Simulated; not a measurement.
AlN as a honeycomb monolayer, relaxed with r2SCAN. The sheet's in-plane cell has a = 3.104 Å, b = 3.104 Å (γ = 120.0°), and its outermost atoms lie 0.00 Å apart along the normal. Al has 3 N at 1.79 Å; N has 3 Al at 1.79 Å.

The axes x, y and z are those of this cell:
```
Al N
1.0
     3.10424    0.00000    0.00000
    -1.55212    2.68835    0.00000
     0.00000    0.00000   24.60000
Al N
1 1
Direct
  0.33333 0.66667 0.33333
  0.66667 0.33333 0.33333
```
Periodic in the plane only; c spans the vacuum.

Unstrained: With PBE the valence top lies at K and the conduction bottom at Γ, 2.969 eV higher; the smallest vertical gap, at Γ, is 3.659 eV. r2SCAN gives an indirect gap of 3.468 eV, from K to Γ; the least direct gap is 4.164 eV at Γ. HSE06 gives an indirect gap of 4.078 eV, from K to Γ; the least direct gap is 4.871 eV at Γ. Meshes: PBE 12×12×1, r2SCAN 12×12×1, HSE06 6×6×1. Strains are changes of length per length. After each strain the atoms were relaxed again with r2SCAN within the symmetry that the strain leaves, so tilts or polar shifts that break it weren't tested; points keep the names that they have in the unstrained zone. Spin-unpolarised throughout. Whether this structure exists isn't addressed.

Q: Estimate what in-plane biaxial -2.0 % does to the gap.

A: PBE: the gap goes from 2.969 to 3.124 eV (+0.155 eV). r2SCAN: the gap goes from 3.468 to 3.625 eV (+0.157 eV). HSE06: the gap goes from 4.078 to 4.225 eV (+0.147 eV). The r2SCAN energy rises by 24.9 meV an atom.

Q: Estimate what uniaxial -0.5 % along y, other directions held does to the gap.

A: PBE: the gap goes from 2.969 to 2.990 eV (+0.021 eV). r2SCAN: the gap goes from 3.468 to 3.489 eV (+0.021 eV). HSE06: the gap goes from 4.078 to 4.097 eV (+0.019 eV). The r2SCAN energy rises by 0.5 meV an atom.

Q: Apply uniaxial -1.5 % along x, other directions held. How far does the gap move, against the unstrained cell?

A: PBE: the gap goes from 2.969 to 3.028 eV (+0.059 eV); the edges go from K → Γ to Γ–K (0.98) → Γ. r2SCAN: the gap goes from 3.468 to 3.528 eV (+0.060 eV); the edges go from K → Γ to Γ–K (0.98) → Γ. HSE06: the gap goes from 4.078 to 4.134 eV (+0.056 eV); the edges go from K → Γ to Γ–K (0.98) → Γ. The r2SCAN energy rises by 4.7 meV an atom.

Q: Estimate what in-plane biaxial -4.0 % does to the gap.

A: PBE: the gap goes from 2.969 to 3.252 eV (+0.283 eV). r2SCAN: the gap goes from 3.468 to 3.756 eV (+0.288 eV). HSE06: the gap goes from 4.078 to 4.348 eV (+0.270 eV). The r2SCAN energy rises by 104.7 meV an atom.

Where an edge lies off the special points, it is a point of the mesh or the k point where a search put PBE's edge or least direct gap, reused for the other functionals, whose own edges may lie a little apart.

The meshes of the hybrids are coarse, so their gaps aren't converged to the digits shown.

Wall times with 2 atoms in the input: PBE single point (5 runs), 1.6 to 3.3 s each; r2SCAN single point (5 runs), 3.7 to 7.4 s each; HSE06 single point (5 runs), 17 to 27 s each. They ran on 4 threads of Arm Neoverse V2. Launch command: `dft run input.yaml --threads 4 --pin off --max-ram 5529MiB --backend cpu --events-out ev --progress --plain --runs-dir out`. Each time covers all that its run computed. The hosts were shared, so the times are rough. The program was a development build.
